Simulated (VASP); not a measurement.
# TiC in VASP: work function with PBEsol

Aim: the work function of TiC with PBEsol.

Everything below comes from runs of VASP 6.6.1. Logs are shortened: lines on timing, memory, paths and dates and some standing lists are left out, and cuts for length are marked.

## (1) The structure

The cell holds a slab with vacuum, 8 atoms: a = 2.975 Å, b = 2.975 Å, c = 27.100 Å, α = 90.00°, β = 90.00°, γ = 90.00°.

The cell was built by a generator and needn't be a form met in nature.

## (2) Work function, PBEsol

INCAR

```
  PREC = Accurate
  ENCUT = 520
  EDIFF = 1E-7
  ISMEAR = 1
  SIGMA = 0.1
  LREAL = F
  LASPH = T
  NELM = 60
  ALGO = Fast
  ISIF = 2
  LWAVE = F
  LCHARG = T
  LDIPOL = T
  IDIPOL = 3
  DIPOL = 0.5 0.5 0.500
  GGA = PS
  LVHAR = T
  LVACPOTAV = T
  KPAR = 2
```

KPOINTS

```
regular mesh
0
Gamma
  11 11 1
```

POSCAR

```
TiC                                     
1.0
    2.9754204700      0.0000000000      0.0000000000
    0.0000000000      2.9754204700      0.0000000000
    0.0000000000      0.0000000000     27.0999217200
  Ti              C             
     4     4
Direct
     0.0000000000000000    0.0000000000000000    0.3829482200287002
     0.5000000000000000    0.5000000000000000    0.4607077399686040
     0.0000000000000000    0.0000000000000000    0.5392922600313961
     0.5000000000000000    0.5000000000000000    0.6170517799713000
     0.5000000000000000    0.5000000000000000    0.3781728543528110
     0.0000000000000000    0.0000000000000000    0.4601320339520617
     0.5000000000000000    0.5000000000000000    0.5398679660479382
     0.0000000000000000    0.0000000000000000    0.6218271456471891
```

Potentials or basis: VASP PAW PBE potentials, release 64 (Ti_sv, C).

Started as:

```bash
cat potpaw_PBE.64/Ti_sv/POTCAR potpaw_PBE.64/C/POTCAR > POTCAR
mpirun -np 2 vasp_std > vasp.out
```

OUTCAR:

```text
PREC = Accurate
   ENCUT = 520
   EDIFF = 1E-7
   ISMEAR = 1
   LREAL = F
   LASPH = T
   NELM = 60
   ISIF = 2
   GGA = PS

 ion  position               nearest neighbor table
   1  0.000  0.000  0.383-   6 2.09   5 2.11   5 2.11   5 2.11   5 2.11
   2  0.500  0.500  0.461-   6 2.10   6 2.10   6 2.10   6 2.10   7 2.15   5 2.24
   3  0.000  0.000  0.539-   7 2.10   7 2.10   7 2.10   7 2.10   6 2.15   8 2.24
   4  0.500  0.500  0.617-   7 2.09   8 2.11   8 2.11   8 2.11   8 2.11
   5  0.500  0.500  0.378-   1 2.11   1 2.11   1 2.11   1 2.11   2 2.24
   6  0.000  0.000  0.460-   1 2.09   2 2.10   2 2.10   2 2.10   2 2.10   3 2.15
   7  0.500  0.500  0.540-   4 2.09   3 2.10   3 2.10   3 2.10   3 2.10   2 2.15
   8  0.000  0.000  0.622-   4 2.11   4 2.11   4 2.11   4 2.11   3 2.24

  LATTYP: Found a simple tetragonal cell.
 ALAT       =     2.9754204700
 C/A-ratio  =     9.1079301205

  Lattice vectors:

 A1 = (   2.9754204700,   0.0000000000,   0.0000000000)
 A2 = (   0.0000000000,   2.9754204700,   0.0000000000)
 A3 = (   0.0000000000,   0.0000000000,  27.0999217200)

Analysis of symmetry for initial positions (statically):
=====================================================================
 Subroutine PRICEL returns:
 Original cell was already a primitive cell.

 Routine SETGRP: Setting up the symmetry group for a
 simple tetragonal supercell.

 Subroutine GETGRP returns: Found 16 space group operations
 (whereof  8 operations were pure point group operations)
 out of a pool of 16 trial point group operations.

The static configuration has the point symmetry C_4v.
 The point group associated with its full space group is D_4h.

Analysis of symmetry for dynamics (positions and initial velocities):
=====================================================================
 Subroutine PRICEL returns:
 Original cell was already a primitive cell.

 Routine SETGRP: Setting up the symmetry group for a
 simple tetragonal supercell.

 Subroutine GETGRP returns: Found 16 space group operations
 (whereof  8 operations were pure point group operations)
 out of a pool of 16 trial point group operations.

The dynamic configuration has the point symmetry C_4v.
 The point group associated with its full space group is D_4h.

 Subroutine INISYM returns: Found 16 space group operations
 (whereof  8 operations are pure point group operations),
 and found     1 'primitive' translations

----------------------------------------------------------------------------------------

                                     Primitive cell

  volume of cell :     239.9190

  direct lattice vectors                    reciprocal lattice vectors
     2.975420470  0.000000000  0.000000000     0.336086953  0.000000000  0.000000000
     0.000000000  2.975420470  0.000000000     0.000000000  0.336086953  0.000000000
     0.000000000  0.000000000 27.099921720     0.000000000  0.000000000  0.036900476

  length of vectors
     2.975420470  2.975420470 27.099921720     0.336086953  0.336086953  0.036900476

  position of ions in fractional coordinates (direct lattice)
     0.000000000  0.000000000  0.382948220
     0.500000000  0.500000000  0.460707740
     0.000000000  0.000000000  0.539292260
     0.500000000  0.500000000  0.617051780
     0.500000000  0.500000000  0.378172854
     0.000000000  0.000000000  0.460132034
     0.500000000  0.500000000  0.539867966
     0.000000000  0.000000000  0.621827146

  ion indices of the primitive-cell ions
   primitive index   ion index
                 1           1
                 2           2
                 3           3
                 4           4
                 5           5
                 6           6
                 7           7
                 8           8

----------------------------------------------------------------------------------------

 KPOINTS: regular mesh

Automatic generation of k-mesh.
 Grid dimensions read from file:
 generate k-points for:   11   11    1

 Generating k-lattice:

  Cartesian coordinates                     Fractional coordinates (reciprocal lattice)
     0.030553359  0.000000000  0.000000000     0.090909091  0.000000000  0.000000000
     0.000000000  0.030553359  0.000000000     0.000000000  0.090909091  0.000000000
     0.000000000  0.000000000  0.036900476     0.000000000  0.000000000  1.000000000

  Length of vectors
     0.030553359  0.030553359  0.036900476

  Shift w.r.t. Gamma in fractional coordinates (k-lattice)
     0.000000000  0.000000000  0.000000000

 Subroutine IBZKPT returns following result:
 ===========================================

 Found     21 irreducible k-points:

 Following reciprocal coordinates:
            Coordinates               Weight
  0.000000  0.000000  0.000000      1.000000
  0.090909  0.000000  0.000000      4.000000
  0.181818  0.000000  0.000000      4.000000
  0.272727  0.000000  0.000000      4.000000
  0.363636  0.000000  0.000000      4.000000
  0.454545  0.000000  0.000000      4.000000
[... 13 lines left out ...]
  0.454545  0.363636  0.000000      8.000000
  0.454545  0.454545  0.000000      4.000000
   k-points           NKPTS =     21   k-points in BZ     NKDIM =     21   number of bands    NBANDS=     38
   number of dos      NEDOS =    301   number of ions     NIONS =      8
   total plane-waves  NPLWV = 120960
   dimension x,y,z NGX =    24 NGY =   24 NGZ =  210
   dimension x,y,z NGXF=    48 NGYF=   48 NGZF=  420
   ions per type =               4   4
   NGX,Y,Z   is equivalent  to a cutoff of  13.41, 13.41, 12.88 a.u.
   NGXF,Y,Z  is equivalent  to a cutoff of  26.82, 26.82, 25.77 a.u.
 SYSTEM =  unknown system
   PREC   = accura    normal or accurate (medium, high low for compatibility)
   ISTART =      0    job   : 0-new  1-cont  2-samecut
   ICHARG =      2    charge: 1-file 2-atom 10-const
   ISPIN  =      1    spin polarized calculation?
   LNONCOLLINEAR =      F non collinear calculations
   LSORBIT =      F    spin-orbit coupling
   LASPH  =      T    aspherical Exc in radial PAW
   ENCUT  =  520.0 eV  38.22 Ry    6.18 a.u.   5.53  5.53 50.39*2*pi/ulx,y,z
   NELM   =     60;   NELMIN=  2; NELMDL= -5     # of ELM steps
   EDIFF  = 0.1E-06   stopping-criterion for ELM
   LREAL  =      F    real-space projection
   EDIFFG = 0.1E-05   stopping-criterion for IOM
   NSW    =      0    number of steps for IOM
   IBRION =     -1    ionic relax: 0-MD 1-quasi-New 2-CG
   NFREE  =      0    steps in history (QN), initial steepest desc. (CG)
   ISIF   =      2    stress and relaxation
   ISYM   =      2    0-nonsym 1-usesym 2-fastsym
   POTIM  = 0.5000    time-step for ionic-motion
   TEBEG  =    0.0;   TEEND  =   0.0 temperature during run
   PSTRESS=    0.0 pullay stress
   NELECT =      64.0000    total number of electrons
   NUPDOWN=      -1.0000    fix difference up-down
   EMIN   =  10.00;   EMAX   =-10.00  energy-range for DOS
   EFERMI =   0.00;   METHOD = LEGACY
   ISMEAR =     1;   SIGMA  =   0.10  broadening in eV -4-tet -1-fermi 0-gaus
   EFERMI_NEDOS =   21; number of points for ismear=-14 and -15
   IALGO  =     68    algorithm
   IMIX   =      4    mixing-type and parameters
     AMIX     =   0.40;   BMIX     =  1.00
     AMIX_MAG =   1.60;   BMIX_MAG =  1.00
  volume/ion in A,a.u.               =      29.99       202.38
  Fermi-wavevector in a.u.,A,eV,Ry     =   1.053853  1.991493 15.110705  1.110606
  Thomas-Fermi vector in A             =   2.188990
   LORBIT       =      0    0 simple, 1 ext, 2 COOP (PROOUT), +10 PAW based schemes
   GGA     = PS    functional components
   LHFCALC =     F    Hartree Fock is set to
   AEXX    =    0.0000 exact exchange contribution
   IVDW    =     0    specifies the selected vdW correction
   LEPSILON=     F    determine dielectric tensor
   LRPA    =     F    only Hartree local field effects (RPA)
 non-spin polarized calculation
 RMM-DIIS sequential band-by-band and
 Methfessel and Paxton  Order N= 1 SIGMA  =   0.10
  energy-cutoff  :      520.00
  volume of cell :      239.92
 maximum number of plane-waves:      6525
 NGX is ok and might be reduce to    24
   NGX = 11   NGY = 11   NGZ =101

 dipolmoment           0.000000      0.000000     -0.000000 electrons x Angstroem

 number of electron      63.9999980 magnetization

 dipolmoment           0.000000      0.000000      0.000000 electrons x Angstroem

 Free energy of the ion-electron system (eV)
  ---------------------------------------------------
  ext. energy  EPLUGINS =         0.00000000
  ---------------------------------------------------
  free energy    TOTEN  =       -77.04014502 eV

  energy without entropy =      -77.03941078  energy(sigma->0) =      -77.03990027

 E-fermi :   0.1321     XC(G=0):  -4.8469

 val. band max:        0.1183828306   @ k =   0.0000   0.0000   0.0000
 cond. band min:       0.1404273610   @ k =   0.3636   0.2727   0.0000
 fundamental gap:      0.0220445304
 Fermi energy:         0.1321386216

 k-point     1 :       0.0000    0.0000    0.0000
  band No.  band energies     occupation
      1     -55.9941      2.00000
      2     -55.9308      2.00000
      3     -55.8106      2.00000
      4     -55.8065      2.00000
      5     -32.6318      2.00000
      6     -32.5127      2.00000
[... 30 lines left out ...]
     37       1.8535     -0.00000
     38       1.8810     -0.00000

 k-point     2 :       0.0909    0.0000    0.0000
  band No.  band energies     occupation
      1     -55.9894      2.00000
      2     -55.9283      2.00000
      3     -55.8082      2.00000
      4     -55.8046      2.00000
      5     -32.6215      2.00000
      6     -32.5190      2.00000
[... 30 lines left out ...]
     37       1.6315     -0.00000
     38       1.9268     -0.00000
[... 736 lines left out ...]
     37       3.2171      0.00000
     38       3.2501      0.00000

 k-point    21 :       0.4545    0.4545    0.0000
  band No.  band energies     occupation
      1     -55.8824      2.00000
      2     -55.8810      2.00000
      3     -55.7484      2.00000
      4     -55.7484      2.00000
      5     -32.6041      2.00000
      6     -32.6014      2.00000
[... 30 lines left out ...]
     37       3.2540      0.00000
     38       3.3630      0.00000

------------------------ aborting loop because EDIFF is reached ----------------------------------------

  FORCE on cell =-STRESS in cart. coord.  units (eV):
  Direction    XX          YY          ZZ          XY          YZ          ZX
  --------------------------------------------------------------------------------------
  -------------------------------------------------------------------------------------
  Total        2.6174924      2.6174924      0.0254422      0.0000000      0.0000000      0.0000000
  in kB       17.4795917     17.4795917      0.1699030      0.0000000      0.0000000      0.0000000
  external PRESSURE =      11.7096954 kB  Pullay stress =       0.0000000 kB

 VOLUME and BASIS-vectors are now :
 -----------------------------------------------------------------------------
  energy-cutoff  :      520.00
  volume of cell :      239.92
      direct lattice vectors                 reciprocal lattice vectors
     2.975420470  0.000000000  0.000000000     0.336086953  0.000000000  0.000000000
     0.000000000  2.975420470  0.000000000     0.000000000  0.336086953  0.000000000
     0.000000000  0.000000000 27.099921720     0.000000000  0.000000000  0.036900476

 POSITION                                       TOTAL-FORCE (eV/Angst)
 -----------------------------------------------------------------------------------
      0.00000      0.00000     10.37787        -0.000000      0.000000     -0.006240
      1.48771      1.48771     12.48514         0.000000     -0.000000     -0.009716
      0.00000      0.00000     14.61478        -0.000000     -0.000000      0.009716
      1.48771      1.48771     16.72205        -0.000000     -0.000000      0.006240
      1.48771      1.48771     10.24845        -0.000000     -0.000000     -0.003059
      0.00000      0.00000     12.46954        -0.000000     -0.000000     -0.000960
      1.48771      1.48771     14.63038        -0.000000      0.000000      0.000960
      0.00000      0.00000     16.85147        -0.000000      0.000000      0.003059
 -----------------------------------------------------------------------------------
    total drift:                                0.000000     -0.000000      0.000000

  FREE ENERGIE OF THE ION-ELECTRON SYSTEM (eV)
  ---------------------------------------------------
  free  energy   TOTEN  =       -77.0401450231 eV

  energy  without entropy=      -77.0394107782  energy(sigma->0) =      -77.03990027

 vacuum level on the upper side and lower side of the slab         4.620         4.620
```

It took 6.7 min on 2 MPI ranks of Intel Xeon Platinum 8488C (Sapphire Rapids), shared host; peak memory 0.43 GiB.

Results:

```
Free energy                     : -77.0401 eV
Largest force                   : 0.010 eV/Å
Band gap on the k mesh          : none (metal or under the smearing width)
Work function of the upper face : 4.49 eV
Work function of the lower face : 4.49 eV
```

Forces in eV/Å, atoms in the order of the input:
```
Ti   0.000  0.000 -0.006
Ti   0.000  0.000 -0.010
Ti   0.000  0.000  0.010
Ti   0.000  0.000  0.006
C    0.000  0.000 -0.003
C    0.000  0.000 -0.001
C    0.000  0.000  0.001
C    0.000  0.000  0.003
```

Caveat: the PAW data sets were made with another functional, which shifts forces and pressure a little.
